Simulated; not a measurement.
Polymorphs of InGa₃As₂

Level of theory: DFT PBE, scalar-relativistic, plane waves, PAW. All cells share a 420 eV cutoff and Γ-centred k meshes spaced at most about 0.3 Å⁻¹ (about 0.25 or finer for metals, 2π included). No spin polarisation.

Energies over the elements count from the elements' standard structures at the same level, with no fitted energy shifts.

Temperature and zero-point effects are left out. Larger cells and other orderings weren't all tried, so the list isn't exhaustive. The k mesh leaves some 4 meV/atom of noise in the energy of each metallic cell. The reference form of As is held partly by dispersion forces, which this level lacks.

Invented guesses were relaxed alike, and ends that match in structure were merged. ΔE counts from the first row. Coordination counts As atoms around Ga and In (those within 1.25 times the shortest such distance or 1.15 times the sum of covalent radii, 1.27 where that leaves under three; the shortest distance is added where it exceeds 1.18 times the sum of covalent radii; a slash parts the counts of unlike sites). The ends were matched against large subsets of the Crystallography Open Database and the Materials Project, so a missing match doesn't prove that a structure is unreported.

```tsv
#	reached from	type and space group	atoms	Å³/atom	coordination	ΔE (meV/atom)	gap on mesh (eV)	in databases
1	Al3Ni2Pt type (P4/mmm)	P4/mmm (No. 123)	6	20.9	In 2 from 3.7 Å, Ga 4/8 from 3.0 Å	0	0.00	no match
2	TmB2Ru3 type (P6/mmm)	P6/mmm (No. 191)	6	23.6	In 6 from 3.7 Å, Ga 4	2	0.00	no match
3	CeGa2Ni3 type (Cmmm)	Cmmm (No. 65)	6	22.2	In 8 from 3.7 Å, Ga 4/4 from 2.9 Å	29	0.00	no match
4	Eu2Al3Ga type (R-3m)	R-3m (No. 166)	6	23.0	In 6, Ga 2 from 3.0 Å	142	0.00	no match
5	random cell	P4/mmm (No. 123)	6	34.1	In 2, Ga 4 from 2.9 Å/8 from 3.9 Å	220	0.00	no match
```

The first two are tied within the noise. The first: Space group P4/mmm (No. 123), tetragonal, a = 3.328 Å, c = 11.298 Å. Around In lie 8 Ga at 3.21 Å, 4 In at 3.33 Å and 2 As at 3.73 Å; Ga on a site of symmetry 4mm has 4 As at 2.82 Å, 4 In at 3.21 Å and 5 Ga at 3.33–3.47 Å; Ga on a site of symmetry 4/mmm is surrounded by 8 As at 3.04 Å and 6 Ga at 3.33–3.47 Å; As has 4 Ga at 2.82 Å, 4 Ga at 3.04 Å, 4 As at 3.33 Å and 1 In at 3.73 Å. Its energy over the elements is +0.11 eV/atom. The separate elements lie lower, so it is unstable against them. An observed structure of this formula, if there is one, may be missing.

```cif
data_structure
_symmetry_space_group_name_H-M 'P4/mmm'
_symmetry_Int_Tables_number 123
_cell_length_a 3.3284
_cell_length_b 3.3284
_cell_length_c 11.2980
_cell_angle_alpha 90.000
_cell_angle_beta 90.000
_cell_angle_gamma 90.000
_cell_volume 125.16
loop_
_atom_site_label
_atom_site_type_symbol
_atom_site_symmetry_multiplicity
_atom_site_Wyckoff_symbol
_atom_site_fract_x
_atom_site_fract_y
_atom_site_fract_z
_atom_site_occupancy
In1 In 1 a 0.00000 0.00000 0.00000 1
Ga1 Ga 2 h 0.50000 0.50000 0.19330 1
Ga2 Ga 1 d 0.50000 0.50000 0.50000 1
As1 As 2 g 0.00000 0.00000 0.33017 1
```

The second: Space group P6/mmm (No. 191), hexagonal, a = 6.491 Å, c = 3.874 Å. In is surrounded by 6 As at 3.75 Å, 12 Ga at 3.78 Å and 2 In at 3.87 Å; Ga is surrounded by 4 As at 2.69 Å, 4 Ga at 3.25 Å and 4 In at 3.78 Å; As has 6 Ga at 2.69 Å, 5 As at 3.75–3.87 Å and 3 In at 3.75 Å. Counting As atoms around Ga and In, the first has In 2 from 3.7 Å, Ga 4/8 from 3.0 Å and the second has In 6 from 3.7 Å, Ga 4. Cells relaxed within their symmetry can be saddle points.

```cif
data_structure
_symmetry_space_group_name_H-M 'P 1'
_symmetry_Int_Tables_number 1
_cell_length_a 6.4907
_cell_length_b 6.4907
_cell_length_c 3.8736
_cell_angle_alpha 90.000
_cell_angle_beta 90.000
_cell_angle_gamma 120.000
_cell_volume 141.33
loop_
_atom_site_label
_atom_site_type_symbol
_atom_site_fract_x
_atom_site_fract_y
_atom_site_fract_z
_atom_site_occupancy
In1 In 0.00000 0.00000 0.00000 1
Ga1 Ga 0.50000 0.00000 0.50000 1
Ga2 Ga 0.50000 0.50000 0.50000 1
Ga3 Ga 0.00000 0.50000 0.50000 1
As1 As 0.33333 0.66667 0.00000 1
As2 As 0.66667 0.33333 0.00000 1
```
